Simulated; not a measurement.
Theory: DFT PBE, scalar-relativistic, plane waves, PAW. Settings: cutoff 420 eV, Γ-centred meshes spaced at most about 0.3 Å⁻¹, and about 0.25 Å⁻¹ or finer for metals (2π included), Gaussian smearing. No spin polarisation.

All energies are static (0 K, no zero-point motion).

Question: Order these relaxed structures of Ti₂Ge₅Ru by energy, lowest first, with the energy over the lowest of them.
A.

```
Ti Ge Ru
1.0
     4.78396    0.00000    0.00000
     0.00000    1.45523    9.48945
     0.00000   -1.45523    9.48945
Ti Ge Ru
2 5 1
Direct
  0.00000 0.91428 0.91428
  0.50000 0.08616 0.08616
  0.50000 0.70420 0.70420
  0.50000 0.33939 0.33939
  0.00000 0.27743 0.27743
  0.00000 0.53987 0.53987
  0.50000 0.46975 0.46975
  0.00000 0.66892 0.66892
```

B.

```
Ti Ge Ru
1.0
     9.37920    0.00000    0.00000
     0.00000    9.37920    0.00000
     0.00000    0.00000    2.96124
Ti Ge Ru
4 10 2
Cartesian
  6.3872 7.6816 1.4806
  7.6816 2.9920 1.4806
  2.9920 1.6976 1.4806
  1.6976 6.3872 1.4806
  2.0212 8.7434 0.0000
  7.3580 0.6358 0.0000
  8.7434 7.3580 0.0000
  0.6358 2.0212 0.0000
  6.7108 5.3254 0.0000
  2.6684 4.0538 0.0000
  4.0538 6.7108 0.0000
  5.3254 2.6684 0.0000
  0.0000 4.6896 0.0000
  4.6896 0.0000 0.0000
  0.0000 0.0000 1.4806
  4.6896 4.6896 1.4806
```

Answer: B (0 meV/atom), A (85 meV/atom). Forms: B P4/mbm; A Amm2. Counting Ge atoms around Ru and Ti (those within 1.25 times the shortest such distance or 1.15 times the sum of covalent radii, 1.27 where that leaves under three; a plus sign parts nearer from farther groups; a slash parts the counts of unlike sites): B has Ti 10, Ru 8; A has Ti 4+4/12, Ru 5. A holds Ge–Ge pairs (shortest 2.47 Å); in B the shortest Ge–Ge distance is 2.74 Å, near bonding range too. Both come from invented guesses.

Cells relaxed within their symmetry can be saddle points. Some structure types and database cells were kept out of the candidates from the start, so a known form may be missing.
